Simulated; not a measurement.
Method: DFT PBE, scalar-relativistic, plane waves, PAW. All cells share a 420 eV cutoff and Γ-centred k meshes spaced at most about 0.3 Å⁻¹ (about 0.25 or finer for metals, 2π included). No spin polarisation.

These are static total energies at zero pressure.

**Question.** Which of these relaxed structures of Sn3GeSe is the lowest in energy?
A.

Space group Pm-3m (No. 221). a = 5.513 Å, b = 5.513 Å, c = 5.513 Å, α = 90.00°, β = 90.00°, γ = 90.00°
| atom | site | symmetry | x | y | z |
| --- | --- | --- | --- | --- | --- |
| Sn | 3c | 4/mm.m | 0.5000 | 0.5000 | 0.0000 |
| Ge | 1a | m-3m | 0.0000 | 0.0000 | 0.0000 |
| Se | 1b | m-3m | 0.5000 | 0.5000 | 0.5000 |

B.

Space group R3m:H (No. 160). a = 6.550 Å, b = 6.550 Å, c = 13.850 Å, α = 90.00°, β = 90.00°, γ = 120.00°
| atom | site | symmetry | x | y | z |
| --- | --- | --- | --- | --- | --- |
| Sn | 9b | .m | 0.1776 | 0.8224 | 0.3111 |
| Ge | 3a | 3m | 0.3333 | 0.6667 | 0.8385 |
| Se | 3a | 3m | 0.3333 | 0.6667 | 0.1235 |

C.

Space group P6_3/mmc (No. 194). a = 4.714 Å, b = 4.714 Å, c = 16.954 Å, α = 90.00°, β = 90.00°, γ = 120.00°
```
atom  site  symmetry       x       y       z
  Sn    4f       3m. 0.6667  0.3333  0.5815
  Sn    2b      -6m2  0.0000  0.0000  0.7500
  Ge    2c      -6m2  0.6667  0.3333  0.7500
  Se    2a      -3m. 0.0000  0.0000  0.5000
```

D.

Space group P4mm (No. 99). a = 4.652 Å, b = 4.652 Å, c = 6.977 Å, α = 90.00°, β = 90.00°, γ = 90.00°
| atom | site | symmetry | x | y | z |
| --- | --- | --- | --- | --- | --- |
| Sn | 1a | 4mm | 0.0000 | 0.0000 | 0.9695 |
| Sn | 2c | 2mm. | 0.5000 | 0.0000 | 0.6368 |
| Ge | 1b | 4mm | 0.5000 | 0.5000 | 0.4035 |
| Se | 1b | 4mm | 0.5000 | 0.5000 | 0.0591 |

E.

Space group Pm-3m (No. 221). a = 5.410 Å, b = 5.410 Å, c = 5.410 Å, α = 90.00°, β = 90.00°, γ = 90.00°
```csv
atom,site,symmetry,x,y,z
Sn,3c,4/mm.m,0.0000,0.5000,0.5000
Ge,1b,m-3m,0.5000,0.5000,0.5000
Se,1a,m-3m,0.0000,0.0000,0.0000
```

**Answer.** D. The next of these, C, lies 100 meV/atom higher. Forms: D P4mm; C P6_3/mmc; B R3m; E antiperovskite type, Pm-3m; A antiperovskite type, Pm-3m. Counting Ge or Sn atoms around Se (for each partner element, those within 1.25 times its shortest distance or 1.15 times the sum of covalent radii, where it is the nearest in units of that sum or under 1.3; a plus sign parts groups by distance over the sum of covalent radii; the shortest distance is added where it exceeds 1.18 times the sum of covalent radii): D has Se 1+8; C has Se 6; B has Se 6; E has Se 12 from 3.8 Å; A has Se 6. All come from invented guesses. Even the lowest of the cells shown lies +0.08 eV/atom against the elements.

The k mesh leaves some 4 meV/atom of noise in the energy of each metallic cell. Cells relaxed within their symmetry can be saddle points. Some types were kept out of the candidates beforehand, so the set may lack a known form.
